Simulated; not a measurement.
Theory: DFT PBE, scalar-relativistic, plane waves, PAW. Settings: cutoff 420 eV, Γ-centred meshes spaced at most about 0.3 Å⁻¹, and about 0.25 Å⁻¹ or finer for metals (2π included), Gaussian smearing. No spin polarisation.

Each guess is relaxed in cell and atoms at zero pressure, on a coarse mesh first where it starts far from rest and then on a converged one. The steps can't lower the symmetry of the start, but it can rise. Energies are static (0 K, no zero-point motion).

Two unrelaxed guesses for BaAl2B4:

Guess 1.

```xyz
7
Lattice="1.9196 -6.4810 0.0000 1.9196 6.4810 0.0000 0.0000 0.0000 3.7982" Properties=species:S:1:pos:R:3 pbc="T T T"
Ba    0.0000    0.0000    0.0000
Al    1.9196   -1.1571    1.8991
Al    1.9196    1.1571    1.8991
B     1.9196   -4.0226    1.8991
B     1.9196    4.0226    1.8991
B     1.9196   -2.5420    0.0000
B     1.9196    2.5420    0.0000
```

Guess 2.

```xyz
7
Lattice="2.2101 1.2760 7.1238 -2.2101 1.2760 7.1238 0.0000 -2.5520 7.1238" Properties=species:S:1:pos:R:3 pbc="T T T"
Ba    0.0000    0.0000    0.0000
Al    0.0000    0.0000   19.4601
Al    0.0000    0.0000    1.9115
B     0.0000    0.0000    4.4395
B     0.0000    0.0000   16.9320
B     0.0000    0.0000    8.3067
B     0.0000    0.0000   13.0648
```

Question: Where do they end, and which end is lower?

Answer: Guess 2 ends lower, by 120 meV/atom. Guess 1: Cmmm at 13.5 Å³/atom → Cmmm at 15.0 Å³/atom; Guess 2: R-3m at 17.2 Å³/atom → R-3m at 12.5 Å³/atom. Counting B atoms around Al and Ba (those within 1.25 times the shortest such distance or 1.15 times the sum of covalent radii, 1.27 where that leaves under three), the end of guess 1 has Ba 6, Al 5 and the end of guess 2 has Ba 12, Al 6. The end of guess 1 holds B–B chains (shortest 1.64 Å); the end of guess 2 holds B–B nets (shortest 1.81 Å). End of guess 1. Conventional cell: a = 4.620 Å, b = 14.579 Å, c = 3.125 Å. Around Ba lie 6 B at 2.99–3.06 Å and 2 Ba at 3.13 Å; Al is surrounded by 5 B at 2.27–2.35 Å; around B on its first site lie 2 B at 1.64 Å, 3 Al at 2.27–2.31 Å and 2 Ba at 2.99 Å; 1 more site not described. End of guess 2. Conventional cell: a = 3.138 Å, c = 30.678 Å. Ba has 12 B at 3.10–3.11 Å and 6 Ba at 3.14 Å; around Al lie 6 B at 2.32–2.33 Å; around B on its first site lie 3 B at 1.81 Å, 3 Al at 2.33 Å and 3 Ba at 3.10 Å; 1 more site not described.

Ends held by symmetry can be saddle points. Neither end is the lowest form computed: that has space group P6/mmm (No. 191) and lies 5 meV/atom below the better end. Even the lowest of the cells shown lies +0.05 eV/atom against the elements. Some candidate types were left out of the draw beforehand, so a known form may be missing.
